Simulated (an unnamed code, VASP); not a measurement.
# N: VASP beside the unnamed code

```
N
1.0
     8.86210    0.00000    0.00000
     0.00000    8.86210    0.00000
     0.00000    0.00000    8.86210
N
24
Cartesian
  7.0672 5.2421 3.5353
  7.7460 5.5462 2.7213
  5.8341 7.8473 5.6504
  6.3737 7.4019 6.5016
  2.5847 2.2389 7.4839
  2.6525 2.0858 6.3937
  5.2180 1.8477 0.6556
  6.2888 2.1025 0.7387
  0.0394 0.5578 4.8373
  -0.1615 1.4128 4.1719
  2.0921 5.6081 6.7304
  3.0553 5.8622 6.2577
  2.0757 3.8823 2.0766
  1.7602 2.8442 1.8820
  1.8950 7.1297 3.2884
  2.1609 7.7892 2.4459
  5.2063 7.1930 0.9608
  4.6279 6.3659 0.5185
  4.8313 2.3804 3.9168
  5.5885 2.2446 4.7067
  8.2120 3.6072 6.7970
  7.3307 4.1343 7.1964
  0.8109 8.3003 8.2774
  -0.1145 8.8920 8.3675
```

Alike in both runs: functional PBE; dispersion D3(BJ); k mesh 1 × 1 × 1; occupations fermi-dirac, width 0.05 eV; no spin polarisation.

The unnamed code relaxed the structure, and its values are those at the end. VASP's run is a single point on that final structure, the one shown.

|  | VASP | unnamed code |
| --- | --- | --- |
| version | VASP 6.6.1 | unnamed code |
| potentials or method | VASP PAW PBE potentials, release 64 (N) | scalar-relativistic, plane waves, PAW |
| plane-wave cutoff (eV) | 520 | 420 |
| valence electrons in the cell | 120 | 120 |

The unnamed code gave:

* rms of the force components (eV/Å): 0.060
* dispersion energy (meV/atom): -39.6

**Question.** Estimate VASP's values.

**Answer.** rms of the force components (eV/Å): 0.960; dispersion energy (meV/atom): -39.6.

One of these differences is far larger than is usual between the two programs; its cause wasn't traced.

Caveats: the standard files for N, O and F lose accuracy on very short bonds. PBE gaps usually lie below the measured ones, often by a third to a half.

Time and hardware:

|  | VASP | unnamed code |
| --- | --- | --- |
| wall time | not given | 49 s |
| run on | 1 core | 1 thread |
| processor | Intel Xeon 6975P-C (Granite Rapids) | Intel Xeon Platinum 8259CL (Skylake/Cascade Lake) |
| launch command | `mpirun -np 1 vasp_gam > vasp.out` | `dft run input.yaml --threads 1 --pin off --max-ram 3072MiB --backend cpu --events-out ev --progress --plain --runs-dir out` |

Each time is that of a single run on a shared host, so it is rough. The unnamed code's time covers its whole relaxation, of 14 steps. The unnamed code was a development build. These times show the scale of the cost.
